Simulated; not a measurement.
Theory: DFT PBE, scalar-relativistic, plane waves, PAW. Cutoff 420 eV, Γ-centred meshes of about 0.25 Å⁻¹ or finer for metals and 0.3 Å⁻¹ for insulators (2π included), Gaussian smearing. No spin polarisation.

These are static total energies at zero pressure.

Compare these two cells of NiMoIrPdW, each relaxed at this level.

A.

```cif
data_structure
_symmetry_space_group_name_H-M 'P-3m1'
_symmetry_Int_Tables_number 164
_cell_length_a 2.7708
_cell_length_b 2.7708
_cell_length_c 22.0199
_cell_angle_alpha 90.000
_cell_angle_beta 90.000
_cell_angle_gamma 120.000
_cell_volume 146.41
loop_
_atom_site_label
_atom_site_type_symbol
_atom_site_symmetry_multiplicity
_atom_site_Wyckoff_symbol
_atom_site_fract_x
_atom_site_fract_y
_atom_site_fract_z
_atom_site_occupancy
Ni1 Ni 2 d 0.33333 0.66667 0.85081 1
Mo1 Mo 2 d 0.66667 0.33333 0.76059 1
Pd1 Pd 2 d 0.33333 0.66667 0.05329 1
Ir1 Ir 2 d 0.33333 0.66667 0.65826 1
W1 W 2 d 0.33333 0.66667 0.44418 1
```

B.

```cif
data_structure
_symmetry_space_group_name_H-M 'P3m1'
_symmetry_Int_Tables_number 156
_cell_length_a 2.7661
_cell_length_b 2.7661
_cell_length_c 11.0228
_cell_angle_alpha 90.000
_cell_angle_beta 90.000
_cell_angle_gamma 120.000
_cell_volume 73.04
loop_
_atom_site_label
_atom_site_type_symbol
_atom_site_symmetry_multiplicity
_atom_site_Wyckoff_symbol
_atom_site_fract_x
_atom_site_fract_y
_atom_site_fract_z
_atom_site_occupancy
Ni1 Ni 1 b 0.33333 0.66667 0.59711 1
Mo1 Mo 1 a 0.00000 0.00000 0.41074 1
Pd1 Pd 1 c 0.66667 0.33333 0.79520 1
Ir1 Ir 1 c 0.66667 0.33333 0.19961 1
W1 W 1 b 0.33333 0.66667 0.99735 1
```

**Question.** Which is lower in energy, and by how much?

**Answer.** A is lower, by 14 meV/atom. A has space group P-3m1 (No. 164), 14.6 Å³/atom and no gap on its mesh; B has space group P3m1 (No. 156), 14.6 Å³/atom and no gap. Counting all near atoms (those within 1.25 times the shortest distance at each site), A and B both have Ni 12, Mo 12, Pd 12, Ir 12, W 12. Both come from trial cells of a structure search, whose lowest cell (I4mm, 14.6 Å³/atom) lies 13 meV/atom below the lower of the two.

For metals, differences of a few meV/atom aren't resolved. These runs have no spin–orbit coupling, which can matter for Ir and W. Trial moments fell under 0.15 μB along the way in P-3m1 and P3m1; another start might hold them. With atoms moved at random, A and B came back. Some structure types and database cells were kept out of the candidates from the start, so a known form may be missing.

Wall time of the runs, where recorded: PBE single point (2 runs, 5 to 10 atoms), 8 to 9.1 s each on 5 threads; PBE cell relaxation (3 runs, 5 to 10 atoms), 30 to 60 s each on 5 threads; PBE phonon run, 3.9 min on 12 threads. They ran on Arm Neoverse V2. Launch command of the longest: `dft run input.yaml --threads 12 --pin off --max-ram 43008MiB --backend cpu --events-out ev --progress --plain --runs-dir out`. Each time covers all that its run computed. The hosts were shared, and the program was a development build.
